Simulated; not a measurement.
Al4Sb3P, ordered on the zincblende lattice (P-43m) with 8 atoms a cell was put through the program (plane waves). Cell and atoms come from a relaxation with r2SCAN.

The cell:
```cif
data_structure
_symmetry_space_group_name_H-M 'P 1'
_symmetry_Int_Tables_number 1
_cell_length_a 5.9978
_cell_length_b 5.9978
_cell_length_c 5.9978
_cell_angle_alpha 90.000
_cell_angle_beta 90.000
_cell_angle_gamma 90.000
_cell_volume 215.77
loop_
_atom_site_label
_atom_site_type_symbol
_atom_site_fract_x
_atom_site_fract_y
_atom_site_fract_z
_atom_site_occupancy
P1 P 0.00000 0.00000 0.00000 1
Al1 Al 0.76439 0.76439 0.76439 1
Sb1 Sb 0.50000 0.50000 0.00000 1
Al2 Al 0.23561 0.23561 0.76439 1
Sb2 Sb 0.50000 0.00000 0.50000 1
Al3 Al 0.23561 0.76439 0.23561 1
Sb3 Sb 0.00000 0.50000 0.50000 1
Al4 Al 0.76439 0.23561 0.23561 1
```

The output, standing remarks left out:
```
scf.n_extra_bands = 6 over 31 filled bands (N_el = 62.0): the run solves 37 bands
Pseudopotential: P, paw, valence charge 5, recommended cutoff 420 eV (normal)
Pseudopotential: Al, paw, valence charge 3, recommended cutoff 420 eV (normal)
Pseudopotential: Sb, paw, valence charge 15, recommended cutoff 420 eV (normal)
Functional definition: PBE
Crystal: 8 atoms, lattice volume = 215.766 Å³
Basis set: ecut = 420 eV, 4169 PW (Γ)
Symmetry: 24 space group operations
Space group: P-43m (ITA 215)
k-points: 10 of 64 (time reversal used)
preconditioner: auto → Resta (q_TF=auto, 2.216 Å⁻¹)  ε∞=5.0  [insulator: Δε(μ)=0.852 eV  σ=0.020 eV  ℏωp=14.3 eV]
Free energy (F): -22361.031868 eV
Fermi energy:    6.467878 eV
--- Per-component energies (eV) ---
  E_band       = -611.305565
  E_kinetic    = 781.813026
  E_local      = -6114.030239
  E_nonlocal   = 1166.922520
  E_hartree    = 2766.707357
  E_xc         = -633.326890
  E_vxc        = -462.363415
  E_paw        = -16171.208498
  E_vpaw       = -1517.055429
  E_ewald      = -4157.909133
--- Forces (eV/Å), atoms counted from 1 ---
  atom   1  P       0.00000      0.00000      0.00000
  atom   2  Al      0.02863      0.02863      0.02863
  atom   3  Sb      0.00000      0.00000      0.00000
  atom   4  Al    -0.02863    -0.02863      0.02863
  atom   5  Sb      0.00000      0.00000      0.00000
  atom   6  Al    -0.02863      0.02863    -0.02863
  atom   7  Sb      0.00000      0.00000      0.00000
  atom   8  Al      0.02863    -0.02863    -0.02863
--- Stress (GPa, compression-positive) ---
        1.234665       0.000000       0.000000
        0.000000       1.234665       0.000000
        0.000000       0.000000       1.234665
  P = ⅓ Tr σ = 1.2347 GPa (12.347 kbar)
--- Band table (eV; the first three rows and the last of 10) ---
  k-point 0: bands = […, 3.9121, 3.9121, 3.9121, 6.0298, 6.0298, 6.0298, 7.0389, 7.0389, 7.0533, 7.5490, …]
  k-point 1: bands = […, 3.5165, 3.9548, 3.9548, 4.7278, 5.5205, 5.5205, 7.3055, 7.7940, 8.0889, 8.1552, …]
  k-point 2: bands = […, 3.2177, 3.5213, 4.2592, 4.2592, 4.9442, 4.9442, 7.7608, 7.9136, 8.9560, 9.1359, …]
  k-point 9: bands = […, 4.4021, 5.2973, 5.2973, 5.2973, 5.6428, 5.6428, 6.8840, 7.7164, 7.7164, 7.7164, …]
```

Task: Which of these blocks stood in the input: relax, gw, phonons, dielectric, magnetization (spin_orbit)?

Result: None of them. A single point prints forces and stress when the output block asks for them.

Task: Which k mesh was typed?

Result: 4×4×4, Γ-centred.

Task: How were the bands filled?

Result: With smearing of width σ = 0.02 eV (Fermi-Dirac in this run).

Run as `dft run input.yaml --threads 2 --pin off --max-ram 20275MiB --backend cpu --events-out ev --progress --plain --runs-dir out`. Wall time 9.6 s on 2 threads of AMD EPYC 7R13 Processor (Zen 3) (shared host), load about 1.5 per core; peak host memory 0.81 GiB.

Values at 0 K without nuclear motion; spin polarisation is off, and the phase may be a hypothetical one.

Spin-orbit coupling is left out, which matters wherever the heavy atoms make up the band edges.
